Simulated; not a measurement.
ZnCdTe2, ordered on the zincblende lattice (R3m) with 4 atoms a cell, relaxed with r2SCAN. Space group R3m (No. 160), trigonal; conventional cell a = 4.471 Å, c = 22.070 Å, 31.84 Å³ an atom. Zn is surrounded by 4 Te at 2.64–2.70 Å; Cd is surrounded by 4 Te at 2.80–2.83 Å; Te is surrounded by 3 Zn at 2.70 Å and 1 Cd at 2.83 Å; Te is surrounded by 1 Zn at 2.64 Å and 3 Cd at 2.80 Å.

```cif
data_structure
_symmetry_space_group_name_H-M 'R3m:H'
_symmetry_Int_Tables_number 160
_cell_length_a 4.4713
_cell_length_b 4.4713
_cell_length_c 22.0702
_cell_angle_alpha 90.000
_cell_angle_beta 90.000
_cell_angle_gamma 120.000
_cell_volume 382.13
loop_
_atom_site_label
_atom_site_type_symbol
_atom_site_symmetry_multiplicity
_atom_site_Wyckoff_symbol
_atom_site_fract_x
_atom_site_fract_y
_atom_site_fract_z
_atom_site_occupancy
Zn1 Zn 3 a 0.66667 0.33333 0.33285 1
Cd1 Cd 3 a 0.33333 0.66667 0.16823 1
Te1 Te 3 a 0.33333 0.66667 0.29624 1
Te2 Te 3 a 0.00000 0.00000 0.11935 1
```

4 runs of the program on this cell differ in the functional (and in the settings that go with it). Levels are in eV from each run's valence top; v1 is the last filled band, c1 the first empty one.

Run A, mean stress +0.3 GPa (compression positive):
```
point     v2     v1    c1    c2
    Γ   0.00   0.00  2.26  3.36
    T  -0.31  -0.31  3.09  3.98
   H₂  -1.74  -1.62  4.42  4.56
```

Run B, mean stress 0.0 GPa (compression positive):
```
point     v2     v1    c1    c2
    Γ   0.00   0.00  1.22  2.27
    T  -0.29  -0.29  1.94  2.89
   H₂  -1.65  -1.54  3.29  3.42
```

Run C, mean stress +1.2 GPa (compression positive):
```
point     v2     v1    c1    c2
    Γ   0.00   0.00  0.71  1.84
    T  -0.29  -0.29  1.52  2.43
   H₂  -1.61  -1.51  2.94  3.08
```

Run D, mean stress +0.5 GPa (compression positive):
```
point     v2     v1    c1    c2
    Γ   0.00   0.00  1.64  2.70
    T  -0.30  -0.30  2.43  3.31
   H₂  -1.71  -1.59  3.75  3.90
```

**Question.** Match the runs to PBE, r2SCAN, HSE06, PBE0.

**Answer.** A is PBE0, B is r2SCAN, C is PBE, D is HSE06. In order of the gap: PBE 0.71, r2SCAN 1.22, HSE06 1.64, PBE0 2.26 eV. The stress vanishes for r2SCAN, which relaxed the cell.

Spin-unpolarised throughout. Whether this structure exists isn't addressed.

Spin-orbit coupling is left out, which matters wherever the heavy atoms make up the band edges.

The stress of a hybrid is loosely converged in these runs.

Wall-clock times with 4 atoms in the input: PBE band structure, 22 s; r2SCAN single point, 27 s; PBE relaxation, 62 s; r2SCAN relaxation, 2 min; PBE0 single point, 5.1 min; HSE06 single point, 7 min. They ran on 2 threads (processor not recorded). The times give a sense of scale, and aren't a controlled comparison. The program was a development build.
